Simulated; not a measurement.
Free-standing sheet of AlPCl2 (a trial structure of the chair type), cell area 13.375 Å²:

```
Al P Cl
1.0
     3.92988    0.00000    0.00000
    -1.96494    3.40337    0.00000
     0.00000    0.00000   33.96000
Al P Cl
1 1 2
Direct
  0.33333 0.66667 0.48328
  0.66667 0.33333 0.46068
  0.33333 0.66667 0.54505
  0.66667 0.33333 0.39968
```

Method: DFT PBE+D3(BJ), scalar-relativistic, plane waves, PAW. Settings: cutoff 420 eV, Γ-centred mesh 9×9×1 on the computed 4-atom cell, Gaussian smearing of 0.02 eV; no spin polarisation. No periodic images along c.

In an external field along +c, atoms held, its energy changes by 10.018 meV a cell at +0.2 V/Å and by -26.642 meV at −0.2 V/Å.

Q: What dipole and polarisability along c does the sheet have?

A: ΔE = −pF − αF²/2. The odd part gives p = −[ΔE(+F) − ΔE(−F)]/(2F) = -0.0916 e·Å a cell (-0.440 D; the two faces differ). The even part gives α = −[ΔE(+F) + ΔE(−F)]/F² = 0.4156 e·Å²/V.

Q: What thickness does that polarisability stand for?

A: α/(ε0·A) = 0.4156 × 180.95/13.375 = 5.62 Å. For a slab of thickness t and dielectric constant ε this equals t(1 − 1/ε), so it is the thickness over which the sheet would screen the field wholly.

Q: Predict the energy change at +0.35 V/Å.

A: −p·0.35 − α·0.35²/2 = 6.62 meV; the calculation gives 6.61 meV, so the response is still linear.

Wall times with 4 atoms in the input: PBE+D3(BJ) single point (3 runs), 19 to 20 s each; PBE+D3(BJ) cell relaxation, 33 s. They ran on one thread (processor not recorded). The times give a sense of scale, and aren't a controlled comparison. The program was a development build.
